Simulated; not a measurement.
# Si on Cu(110): change of the work function, part 2 of 4

Wanted: Δφ(θ) for Si/Cu(110), starting from the hollow site.

Plane-wave DFT, PBE, built-in PAW.

So far, work function, upper face (eV): step 2 (the clean slab) 4.43.

## (3) Adsorbate added, k-mesh 4×4×1, coverage 0.111 ML

System of this step: Si/Cu(110). The cell holds 37 atoms: 36 Cu and 1 Si. Cell: a = 10.830 Å, b = 7.658 Å, c = 22.969 Å, α = 90.0°, β = 90.0°, γ = 90.0°. Vacuum lies along c.

The clean slab as it ended is repeated in the plane and the adsorbate is set on one face; the cell's size fixes the coverage, and the k-mesh shrinks with it to keep the sampling density about even. Adsorbate and upper layers relax, since the dipole depends on the height.

File input.yaml:

```yaml
crystal:
  lattice:
    - [10.83, 0.0, 0.0]
    - [0.0, 7.6579664403, 0.0]
    - [0.0, 0.0, 22.9686979093]
  atoms:
    - { symbol: Cu, position: [0.1666666667, 0.1666666667, 0.3918376233] }
    - { symbol: Cu, position: [0.0, 0.0, 0.4474057599] }
    - { symbol: Cu, position: [0.1666666667, 0.1666666667, 0.5062844973] }
    - { symbol: Cu, position: [0.0, 0.0, 0.557064266] }
    - { symbol: Cu, position: [0.1666666667, 0.5, 0.3918376233] }
    - { symbol: Cu, position: [0.0, 0.3333333333, 0.4474057599] }
    - { symbol: Cu, position: [0.1666666667, 0.5, 0.5062844973] }
    - { symbol: Cu, position: [0.0, 0.3333333333, 0.557064266] }
    - { symbol: Cu, position: [0.1666666667, 0.8333333333, 0.3918376233] }
    - { symbol: Cu, position: [0.0, 0.6666666667, 0.4474057599] }
    - { symbol: Cu, position: [0.1666666667, 0.8333333333, 0.5062844973] }
    - { symbol: Cu, position: [0.0, 0.6666666667, 0.557064266] }
    - { symbol: Cu, position: [0.5, 0.1666666667, 0.3918376233] }
    - { symbol: Cu, position: [0.3333333333, 0.0, 0.4474057599] }
    - { symbol: Cu, position: [0.5, 0.1666666667, 0.5062844973] }
    - { symbol: Cu, position: [0.3333333333, 0.0, 0.557064266] }
    - { symbol: Cu, position: [0.5, 0.5, 0.3918376233] }
    - { symbol: Cu, position: [0.3333333333, 0.3333333333, 0.4474057599] }
    - { symbol: Cu, position: [0.5, 0.5, 0.5062844973] }
    - { symbol: Cu, position: [0.3333333333, 0.3333333333, 0.557064266] }
    - { symbol: Cu, position: [0.5, 0.8333333333, 0.3918376233] }
    - { symbol: Cu, position: [0.3333333333, 0.6666666667, 0.4474057599] }
    - { symbol: Cu, position: [0.5, 0.8333333333, 0.5062844973] }
    - { symbol: Cu, position: [0.3333333333, 0.6666666667, 0.557064266] }
    - { symbol: Cu, position: [0.8333333333, 0.1666666667, 0.3918376233] }
    - { symbol: Cu, position: [0.6666666667, 0.0, 0.4474057599] }
    - { symbol: Cu, position: [0.8333333333, 0.1666666667, 0.5062844973] }
    - { symbol: Cu, position: [0.6666666667, 0.0, 0.557064266] }
    - { symbol: Cu, position: [0.8333333333, 0.5, 0.3918376233] }
    - { symbol: Cu, position: [0.6666666667, 0.3333333333, 0.4474057599] }
    - { symbol: Cu, position: [0.8333333333, 0.5, 0.5062844973] }
    - { symbol: Cu, position: [0.6666666667, 0.3333333333, 0.557064266] }
    - { symbol: Cu, position: [0.8333333333, 0.8333333333, 0.3918376233] }
    - { symbol: Cu, position: [0.6666666667, 0.6666666667, 0.4474057599] }
    - { symbol: Cu, position: [0.8333333333, 0.8333333333, 0.5062844973] }
    - { symbol: Cu, position: [0.6666666667, 0.6666666667, 0.557064266] }
    - { symbol: Si, position: [0.1666666667, 0.1666666667, 0.6081623767] }
kpoints:
  mp_grid: { grid: [4, 4, 1] }
hamiltonian:
  xc: pbe
scf:
  occupations: { method: fermi_dirac, width: 0.1 }
  convergence: { dr2_threshold: 1.0e-08 }
efield:
  axis: 3
  dipole_correction: true
  ramp_position: 0.97
  ramp_width: 0.06
relax:
  f_tol: 0.02
  max_steps: 60
  constraints:
    - { sites: [0, 1, 4, 5, 8, 9, 12, 13, 16, 17, 20, 21, 24, 25, 28, 29, 32, 33] }
output:
  write_potential: true
  write_density: true
  volumetric_format: npy
```

The run is started by

```console
$ dft run input.yaml --threads 4 --pin off --max-ram 16384MiB --backend cpu --events-out ev --progress --plain --runs-dir out
```

Numbers of over 12 decimals in the logs are rounded to 6 here.

The program printed:

```text
[...]
Crystal: 37 atoms, lattice volume = 1904.927 Å³
Basis set: ecut = 420 eV, 37253 PW (Γ), exchange–correlation on 150×108×320 points (8 copies of the dense FFT grid, shifted against one another)
Bands: 413, of which v1, the nominal top of the filled ones, is band 344 counted from 1 (343 counted from 0)
Symmetry: 4 space group operations
[...]
k-points: 9 of 16
[...]
SCF iter   1: F=—  HF=-239125.770881 eV  |F-HF|=—  |Δ(HF+E_count)|=         —  Δρ=2.18e-3  dr2=3.61e-1  ethr=1.77e-3  p=-0.099 e·Å  D=-9.43e-3 V/Å  ΔV_dip=0.22 eV  dr2_dipole=3.75e-3  V_vac-E_F(+/−)=4.50/4.28 eV  ⟨swp⟩=11.8  Hψ=19253  notcnv=0  defer=131
[...]
SCF iter  13: F=-239125.788813 eV  HF=-239125.788813 eV  |F-HF|=5.27e-8  |Δ(HF+E_count)|=   8.65e-8  Δρ=6.26e-7  dr2=6.30e-9  ethr=1.45e-12  p=-0.095 e·Å  D=-9.05e-3 V/Å  ΔV_dip=0.21 eV  dr2_dipole=9.18e-11  V_vac-E_F(+/−)=4.58/4.38 eV  ⟨swp⟩=7.1  Hψ=24101  notcnv=0
SCF 1 converged in 13 iterations: F = -239125.788813 eV  dr2 = 6.30e-9
[...]
relax step   1: F+E_penalty+E_count = -239125.78881318 eV  Δ(F+E_penalty+E_count) = +0.000e0 eV  max|allowed force component| = 8.420e-1 eV/Å  Δτ_max = 0.0000 Å  (13 SCF iters, accepted)
[...]
SCF iter  11: F=-239125.890772 eV  HF=-239125.890772 eV  |F-HF|=3.05e-8  |Δ(HF+E_count)|=   5.41e-8  Δρ=3.31e-7  dr2=1.99e-9  ethr=1.45e-12  p=-0.098 e·Å  D=-9.34e-3 V/Å  ΔV_dip=0.21 eV  dr2_dipole=5.88e-13  V_vac-E_F(+/−)=4.58/4.37 eV  ⟨swp⟩=8.2  Hψ=23217  notcnv=0
SCF 2 converged in 11 iterations: F = -239125.890772 eV  dr2 = 1.99e-9
[...]
relax step   2: F+E_penalty+E_count = -239125.89077165 eV  Δ(F+E_penalty+E_count) = -1.020e-1 eV  max|allowed force component| = 6.975e-1 eV/Å  Δτ_max = 0.0577 Å  (11 SCF iters, accepted)
SCF iter   1: F=—  HF=-239126.060325 eV  |F-HF|=—  |Δ(HF+E_count)|=         —  Δρ=4.23e-3  dr2=1.80e-1  ethr=2.22e-4  p=-0.098 e·Å  D=-9.34e-3 V/Å  ΔV_dip=0.21 eV  dr2_dipole=3.65e-5  V_vac-E_F(+/−)=4.58/4.36 eV  ⟨swp⟩=6.6  Hψ=12952  notcnv=0  defer=253
[...]
SCF iter  13: F=-239125.987678 eV  HF=-239125.987678 eV  |F-HF|=2.74e-8  |Δ(HF+E_count)|=   2.89e-8  Δρ=5.24e-7  dr2=5.86e-9  ethr=1.45e-12  p=-0.106 e·Å  D=-1.01e-2 V/Å  ΔV_dip=0.23 eV  dr2_dipole=9.23e-11  V_vac-E_F(+/−)=4.57/4.34 eV  ⟨swp⟩=7.0  Hψ=23802  notcnv=0
SCF 3 converged in 13 iterations: F = -239125.987678 eV  dr2 = 5.86e-9
relax step   3: F+E_penalty+E_count = -239125.98767830 eV  Δ(F+E_penalty+E_count) = -9.691e-2 eV  max|allowed force component| = 4.051e-1 eV/Å  Δτ_max = 0.1943 Å  (13 SCF iters, accepted)
[...]
relax step   4: F+E_penalty+E_count = -239126.00173436 eV  Δ(F+E_penalty+E_count) = -1.406e-2 eV  max|allowed force component| = 6.759e-2 eV/Å  Δτ_max = 0.0672 Å  (11 SCF iters, accepted)
SCF iter   1: F=—  HF=-239126.005284 eV  |F-HF|=—  |Δ(HF+E_count)|=         —  Δρ=5.23e-4  dr2=2.75e-3  ethr=5.43e-6  p=-0.106 e·Å  D=-1.00e-2 V/Å  ΔV_dip=0.23 eV  dr2_dipole=1.00e-5  V_vac-E_F(+/−)=4.58/4.35 eV  ⟨swp⟩=6.0  Hψ=9186  notcnv=0  defer=24
[...]
SCF iter  10: F=-239126.003931 eV  HF=-239126.003930 eV  |F-HF|=6.56e-8  |Δ(HF+E_count)|=   1.63e-8  Δρ=3.45e-7  dr2=2.42e-9  ethr=1.45e-12  p=-0.105 e·Å  D=-1.00e-2 V/Å  ΔV_dip=0.23 eV  dr2_dipole=6.00e-12  V_vac-E_F(+/−)=4.57/4.34 eV  ⟨swp⟩=8.1  Hψ=22126  notcnv=0
SCF 5 converged in 10 iterations: F = -239126.003931 eV  dr2 = 2.42e-9
relax step   5: F+E_penalty+E_count = -239126.00393052 eV  Δ(F+E_penalty+E_count) = -2.196e-3 eV  max|allowed force component| = 3.817e-3 eV/Å  Δτ_max = 0.0135 Å  (10 SCF iters, accepted)
NSCF: frozen V_eff on 9 k-points
[...]
SCF converged after 10 iterations
Free energy (F): -239126.003931 eV
[...]
Internal energy: -239125.527584 eV  (E = F + TS)
E sigma→0 (E₀):  -239125.765757 eV
Entropy (-TS):   -0.476347 eV (-12.874 meV/atom)
Fermi energy:    0.433637 eV
Dipole field:    D = -0.009997 V/Å  (p = -0.105241 e·Å, saw-weighted, corrected)
Work function:   Φ+ = 4.5742 eV   Φ− = 4.3446 eV
[...]
--- Forces (eV/Å), atoms counted from 1 ---
  atom   1  Cu    -0.00000000    -0.00000000     0.08704975
  atom   2  Cu    -0.15397672    -0.09511363    -0.37288442
  atom   3  Cu     0.00000000    -0.00000000    -0.00365412
  atom   4  Cu     0.00070747     0.00381713    -0.00003332
  atom   5  Cu    -0.00000000     0.03372483     0.46140931
  atom   6  Cu    -0.15397672     0.09511363    -0.37288442
  atom   7  Cu     0.00000000     0.00112534    -0.00075541
  atom   8  Cu     0.00070747    -0.00381713    -0.00003332
  atom   9  Cu    -0.00000000    -0.03372483     0.46140931
  atom  10  Cu     0.00008575    -0.00000000    -0.37015717
  atom  11  Cu    -0.00000000    -0.00112534    -0.00075541
  atom  12  Cu    -0.00072386     0.00000000    -0.00240681
  atom  13  Cu     0.03873813    -0.00000000     0.40865523
  atom  14  Cu     0.15397672    -0.09511363    -0.37288442
  atom  15  Cu     0.00006033     0.00000000    -0.00108049
  atom  16  Cu    -0.00070747     0.00381713    -0.00003332
  atom  17  Cu    -0.00117000     0.02568630     0.40673625
  atom  18  Cu     0.15397672     0.09511363    -0.37288442
  atom  19  Cu     0.00035342    -0.00078109     0.00080684
  atom  20  Cu    -0.00070747    -0.00381713    -0.00003332
  atom  21  Cu    -0.00117000    -0.02568630     0.40673625
  atom  22  Cu    -0.00008575     0.00000000    -0.37015717
  atom  23  Cu     0.00035342     0.00078109     0.00080684
  atom  24  Cu     0.00072386    -0.00000000    -0.00240681
  atom  25  Cu    -0.03873813     0.00000000     0.40865523
  atom  26  Cu     0.00000000    -0.03422383    -0.42138765
  atom  27  Cu    -0.00006033    -0.00000000    -0.00108049
  atom  28  Cu     0.00000000     0.00016656    -0.00103867
  atom  29  Cu     0.00117000     0.02568630     0.40673625
  atom  30  Cu     0.00000000     0.03422383    -0.42138765
  atom  31  Cu    -0.00035342    -0.00078109     0.00080684
  atom  32  Cu    -0.00000000    -0.00016656    -0.00103867
  atom  33  Cu     0.00117000    -0.02568630     0.40673625
  atom  34  Cu     0.00000000     0.00000000    -0.36973806
  atom  35  Cu    -0.00035342     0.00078109     0.00080684
  atom  36  Cu     0.00000000     0.00000000    -0.00145689
  atom  37  Si    -0.00000000    -0.00000000     0.00283880
  max |Σ_I F_I| component: 1.76e-5 eV/Å
--- Band table (eV; the first three rows and the last of 9) ---
  k-point 0: bands = [... 340 lower, -0.4023, -0.0825, 0.0634, 0.1926, 0.4503, 0.4972, 0.5921, 0.8148, ... 65 higher]
  k-point 1: bands = [... 340 lower, -0.1694, -0.1535, 0.0146, 0.2077, 0.3802, 0.6532, 0.9504, 1.0596, ... 65 higher]
  k-point 2: bands = [... 340 lower, 0.3866, 0.4379, 0.4830, 0.4958, 0.5821, 0.7030, 0.7532, 0.8166, ... 65 higher]
  k-point 8: bands = [... 340 lower, 0.4894, 0.5103, 0.5309, 0.5781, 0.6062, 0.6290, 0.6420, 0.6946, ... 65 higher]
--- Relaxed structure (5 steps of the walk, 5 accepted, 0 SCFs on fresh bases) ---
  F+E_penalty+E_count = -239126.00393052 eV   max|allowed force component| = 3.817e-3 eV/Å
  atoms:
    - { symbol: Cu, position: [0.166667, 0.166667, 0.391838] }
    - { symbol: Cu, position: [1.6666659794015235e-11, 1.6666659794015235e-11, 0.4474057599] }
    - { symbol: Cu, position: [0.166667, 0.166667, 0.498079] }
    - { symbol: Cu, position: [0.0022287, 0.000477427, 0.559833] }
    - { symbol: Cu, position: [0.166667, 0.500000, 0.391838] }
    - { symbol: Cu, position: [1.6666659794015235e-11, 0.333333, 0.4474057599] }
    - { symbol: Cu, position: [0.166667, 0.501305, 0.506210] }
    - { symbol: Cu, position: [0.0022287, 0.332856, 0.559833] }
    - { symbol: Cu, position: [0.166667, 0.833333, 0.391838] }
    - { symbol: Cu, position: [1.6666659794015235e-11, 0.666667, 0.4474057599] }
    - { symbol: Cu, position: [0.166667, 0.832028, 0.506210] }
    - { symbol: Cu, position: [-0.00160917, 0.666667, 0.556814] }
    - { symbol: Cu, position: [0.500000, 0.166667, 0.391838] }
    - { symbol: Cu, position: [0.333333, 1.6666659794015235e-11, 0.4474057599] }
    - { symbol: Cu, position: [0.499184, 0.166667, 0.506124] }
    - { symbol: Cu, position: [0.331105, 0.000477427, 0.559833] }
    - { symbol: Cu, position: [0.500000, 0.500000, 0.391838] }
    - { symbol: Cu, position: [0.333333, 0.333333, 0.4474057599] }
    - { symbol: Cu, position: [0.498983, 0.498345, 0.506371] }
    - { symbol: Cu, position: [0.331105, 0.332856, 0.559833] }
    - { symbol: Cu, position: [0.500000, 0.833333, 0.391838] }
    - { symbol: Cu, position: [0.333333, 0.666667, 0.4474057599] }
    - { symbol: Cu, position: [0.498983, 0.834988, 0.506371] }
    - { symbol: Cu, position: [0.334943, 0.666667, 0.556814] }
    - { symbol: Cu, position: [0.833333, 0.166667, 0.391838] }
    - { symbol: Cu, position: [0.666667, 1.6666659794015235e-11, 0.4474057599] }
    - { symbol: Cu, position: [0.834149, 0.166667, 0.506124] }
    - { symbol: Cu, position: [0.666667, 5.48289168720839e-5, 0.556471] }
    - { symbol: Cu, position: [0.833333, 0.500000, 0.391838] }
    - { symbol: Cu, position: [0.666667, 0.333333, 0.4474057599] }
    - { symbol: Cu, position: [0.834350, 0.498345, 0.506371] }
    - { symbol: Cu, position: [0.666667, 0.333279, 0.556471] }
    - { symbol: Cu, position: [0.833333, 0.833333, 0.391838] }
    - { symbol: Cu, position: [0.666667, 0.666667, 0.4474057599] }
    - { symbol: Cu, position: [0.834350, 0.834988, 0.506371] }
    - { symbol: Cu, position: [0.666667, 0.666667, 0.556491] }
    - { symbol: Si, position: [0.166667, 0.166667, 0.600407] }
```

The job ended after 41 min (4 threads of Arm Neoverse V1, shared host; peak memory 12 GiB).

Relaxation path:

```
step  energy less that of the first step (eV)  largest force component (eV/Å)
   1                                   0.0000                          0.8420
   2                                  -0.1020                          0.6975
   3                                  -0.1989                          0.4051
   4                                  -0.2129                          0.0676
   5                                  -0.2151                          0.0038
```

Forces are held to the 4 operations that the run works with; a distortion that breaks them can't arise in this run.

The atoms that moved most (Å):

```
atom      dx      dy      dz  length
 Cu3   0.000   0.000  -0.188   0.188
Si37   0.000   0.000  -0.178   0.178
Cu16  -0.024   0.004   0.064   0.068
Cu20  -0.024  -0.004   0.064   0.068
 Cu4   0.024   0.004   0.064   0.068
 Cu8   0.024  -0.004   0.064   0.068
Cu12  -0.017   0.000  -0.006   0.018
Cu24   0.017   0.000  -0.006   0.018
```

Final coordinates:

```
Cu Si
1.0
    10.83000    0.00000    0.00000
     0.00000    7.65797    0.00000
     0.00000    0.00000   22.96870
Cu Si
36 1
Direct
  0.16667 0.16667 0.39184
  0.00000 0.00000 0.44741
  0.16667 0.16667 0.49808
  0.00223 0.00048 0.55983
  0.16667 0.50000 0.39184
  0.00000 0.33333 0.44741
  0.16667 0.50131 0.50621
  0.00223 0.33286 0.55983
  0.16667 0.83333 0.39184
  0.00000 0.66667 0.44741
  0.16667 0.83203 0.50621
  0.99839 0.66667 0.55681
  0.50000 0.16667 0.39184
  0.33333 0.00000 0.44741
  0.49918 0.16667 0.50612
  0.33110 0.00048 0.55983
  0.50000 0.50000 0.39184
  0.33333 0.33333 0.44741
  0.49898 0.49834 0.50637
  0.33110 0.33286 0.55983
  0.50000 0.83333 0.39184
  0.33333 0.66667 0.44741
  0.49898 0.83499 0.50637
  0.33494 0.66667 0.55681
  0.83333 0.16667 0.39184
  0.66667 0.00000 0.44741
  0.83415 0.16667 0.50612
  0.66667 0.00005 0.55647
  0.83333 0.50000 0.39184
  0.66667 0.33333 0.44741
  0.83435 0.49834 0.50637
  0.66667 0.33328 0.55647
  0.83333 0.83333 0.39184
  0.66667 0.66667 0.44741
  0.83435 0.83499 0.50637
  0.66667 0.66667 0.55649
  0.16667 0.16667 0.60041
```

This step gave:

- energy at zero smearing: -239125.7658 eV
- work function, upper face: 4.574 eV
- work function, lower face: 4.345 eV
- dipole along the normal: -0.1052 e·Å
- step between the vacuum levels: 0.2296 eV

Running mean over 1.276 Å of the planar mean; the ramp of the sawtooth is left out. Electron's electrostatic potential energy less the Fermi level against z:

```csv
z (Å),electron's electrostatic potential energy less the Fermi level (eV)
3.5,4.34
4.0,4.34
4.5,4.34
5.0,4.34
5.5,4.34
6.0,4.32
6.5,4.27
7.0,4.10
7.5,3.47
8.0,0.914
8.5,-3.85
9.0,-7.51
9.5,-8.50
10.0,-8.67
10.5,-8.49
11.0,-8.38
11.5,-8.74
12.0,-9.31
12.5,-9.15
13.0,-7.34
13.5,-3.19
14.0,1.10
14.5,3.23
15.0,4.13
15.5,4.45
16.0,4.54
16.5,4.56
17.0,4.57
17.5,4.57
18.0,4.57
18.5,4.57
19.0,4.57
19.5,4.57
```

The relaxation took 5 steps and lowered the energy by 0.22 eV; the largest force on the free atoms ends at 0.0038 eV/Å.

The covered face has 4.57 eV, +0.14 eV against the clean one; the bare back face has moved by -0.08 eV, a measure of how thin the slab is.

[end of part 2 of 4]

[Logs are printed without paths, hosts, clocks, repeated set-up lines and the standing remarks that a program may print on its own settings, such as how far it seeks lower states.]

[Hosts, paths, dates, database ids (printed as entryN), source tags and the programs' standing remarks are cut or masked in the printed files.]

[Maps of the electrostatic potential energy from the program leave out the sawtooth potential of an applied field or a dipole correction, so their vacuum need not be flat; planar profiles and work functions include it.]
